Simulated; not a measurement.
Li started on a Nb site next to Li started on a Nb site in cubic perovskite KNbO3, 40 atoms, charge 0

Theory: DFT, PBEsol, PAW, plane waves.

Command:

```sh
dft run in.yaml --threads 7 --pin off --max-ram 13300MiB --runs-dir r --events-out ev --progress --plain
```

The input less its lattice and atoms (starting moments on atoms near the defect: 2 μB in all):

```yaml
crystal:
  symmetry: { detect: false }
kpoints:
  mp_grid: { grid: [1, 1, 1], shift: [0.25, 0.25, 0.25] }
hamiltonian:
  xc: pbesol
magnetization:
  spin_polarized: true
scf:
  occupations: { method: fermi_dirac, width: 0.01 }
relax:
  f_tol: 0.03
  max_steps: 80
  escape_saddle: false
  adjacent_minimum: "off"
output:
  forces: true
  eigenvalues: true
  populations: true
```

Start:

```
K Li Nb O
1.0
     7.97296    0.00000    0.00000
     0.00000    7.97296    0.00000
     0.00000    0.00000    7.97296
K Li Nb O
8 2 6 24
Cartesian
  0.0036 7.9696 7.9631
  0.0120 0.0038 4.0111
  0.0000 3.9713 0.0141
  7.9598 3.9840 4.0012
  3.9898 0.0079 0.0015
  4.0299 7.9609 3.9811
  3.9648 4.0044 7.9485
  3.9660 3.9786 3.9662
  1.9429 1.9872 1.9860
  1.9624 1.9858 5.9991
  1.9982 5.9694 1.9763
  1.9943 6.0010 5.9939
  5.9857 1.9878 2.0004
  5.9632 2.0108 6.0057
  5.9653 5.9849 1.9675
  5.9772 5.9876 5.9927
  1.9988 1.9970 7.9691
  1.9781 1.9677 3.9807
  1.9929 5.9801 0.0148
  2.0073 5.9773 4.0001
  5.9905 1.9877 0.0393
  5.9854 2.0301 3.9823
  5.9851 5.9728 7.9646
  5.9578 6.0092 4.0078
  7.9721 2.0220 1.9605
  7.9549 1.9776 5.9780
  0.0053 5.9673 1.9814
  7.9443 5.9686 6.0101
  3.9517 1.9642 1.9616
  3.9536 1.9573 5.9815
  4.0096 5.9790 1.9907
  4.0116 5.9960 5.9676
  2.0037 7.9595 2.0122
  1.9740 7.9598 6.0057
  2.0236 4.0141 2.0056
  1.9665 4.0074 5.9893
  5.9794 0.0161 1.9836
  5.9778 0.0254 5.9639
  5.9952 4.0177 2.0238
  5.9604 3.9991 5.9659
```

Steps:

| step | energy less the first (eV) | largest force component (eV/Å) |
| --- | --- | --- |
| start | 0.000 | 1.450 |
| 1 | -0.490 | 0.769 |
| 2 | -0.577 | 0.287 |
| 3 | -0.628 | 0.163 |
| 4 | -0.649 | 0.208 |
| 5 | -0.661 | 0.120 |
| 6 | -0.674 | 0.057 |
| 7 | -0.685 | 0.083 |
| 8 | -0.699 | 0.196 |
| 9 | -0.731 | 0.253 |
| 10 | -0.755 | 0.363 |
| 11 | -0.795 | 0.184 |
| 12 | -0.801 | 0.124 |
| 13 | -0.802 | 0.055 |
| 14 | -0.802 | 0.040 |
| 15 | -0.803 | 0.021 |

A structure on the way, about -0.58 eV from the start:

```
K Li Nb O
1.0
     7.97296    0.00000    0.00000
     0.00000    7.97296    0.00000
     0.00000    0.00000    7.97296
K Li Nb O
8 2 6 24
Cartesian
  0.0762 0.0671 7.9728
  0.0522 0.0581 4.0054
  0.0758 3.9100 0.0198
  0.0639 3.9159 4.0023
  3.8910 0.0826 0.0119
  3.9088 0.0926 4.0023
  3.9209 3.9419 0.0261
  3.9229 3.9208 3.9986
  1.9883 2.0042 1.8686
  2.0119 1.9289 5.8393
  1.9673 5.9817 1.9990
  1.9929 5.9906 5.9895
  6.0004 1.9950 2.0089
  5.9610 1.9893 5.9956
  5.9534 5.9842 1.9650
  5.9756 5.9723 5.9523
  2.0022 2.0245 7.8372
  1.9662 2.0438 3.8442
  1.9929 5.9830 0.0113
  1.9954 5.9556 3.9959
  5.9833 1.9952 0.0320
  5.9745 2.0021 4.0223
  5.9797 5.9859 0.0258
  5.9786 5.9841 4.0094
  7.8863 1.9372 2.0373
  7.9063 2.0032 6.0569
  7.9582 6.0000 1.9973
  7.9635 5.9744 5.9989
  4.0427 1.9974 2.0050
  4.0689 2.0755 6.0554
  3.9927 5.9746 2.0041
  3.9947 5.9603 5.9972
  1.9984 7.9071 2.0685
  1.9877 7.8743 5.9484
  1.9775 4.0639 2.0081
  1.9854 4.0295 5.9521
  5.9512 7.9601 2.0153
  5.9612 7.9636 5.9978
  5.9860 4.0020 2.0203
  5.9990 4.0154 6.0043
```

End:

```xyz
40
Lattice="7.9730 0.0000 0.0000 0.0000 7.9730 0.0000 0.0000 0.0000 7.9730" Properties=species:S:1:pos:R:3 pbc="T T T"
K     0.0527    0.0570    7.9594
K     0.0504    0.0590    3.9722
K     0.0924    3.8832    7.9698
K     7.9707    3.9634    3.9998
K     3.9560    0.0054    0.0138
K     3.8771    0.0989    3.9827
K     4.0183    4.0212    0.0280
K     4.0135    4.0225    4.0120
Li    1.9291    1.8840    1.8272
Li    1.8734    1.9315    5.8110
Nb    1.9822    6.0435    1.9817
Nb    1.9593    6.0418    5.9738
Nb    6.0349    1.9654    1.9874
Nb    6.0369    1.9890    5.9675
Nb    5.9584    5.9398    1.9443
Nb    5.9335    5.9651    5.9311
O     2.3780    2.0722    7.7058
O     2.0598    2.3831    3.7256
O     2.0159    5.8375    0.0452
O     2.0081    5.9170    4.0387
O     5.9124    2.0146    0.0527
O     5.8319    2.0216    4.0315
O     6.0134    6.0241    0.0540
O     6.0182    6.0197    4.0415
O     7.8669    1.9906    2.0350
O     7.8530    1.9792    5.9970
O     0.0129    5.9130    2.0393
O     0.0033    5.9263    6.0405
O     3.9084    2.0905    1.9743
O     3.8656    2.0627    6.1037
O     4.0012    5.9449    2.0435
O     4.0071    5.9698    6.0289
O     1.9735    7.8596    2.0092
O     1.9828    7.8725    6.0204
O     2.0545    3.8730    2.1140
O     2.0867    3.9098    5.9610
O     5.9221    0.0099    2.0537
O     5.9054    0.0184    6.0260
O     5.9645    4.0132    2.0426
O     5.9378    4.0078    6.0295
```

The run converged.

Time: 2.2 min of wall time on 7 threads of a Neoverse-V2 processor, on a host shared with other runs; peak host memory 1.5 GiB.

**Question.** How much energy did the relaxation gain, and which atom moved most?

**Answer.** 0.80 eV in 15 steps, from a start with small random displacements (the gain also holds any tilting of the ideal host); atom 18 (O) moved 0.49 Å, the median atom 0.08 Å (drift of the whole cell removed).

The moment started at 2 μB and ended at 8.0 μB; no other spin state is shown. The one k point has no symmetry partners, which can distort the end along one axis.
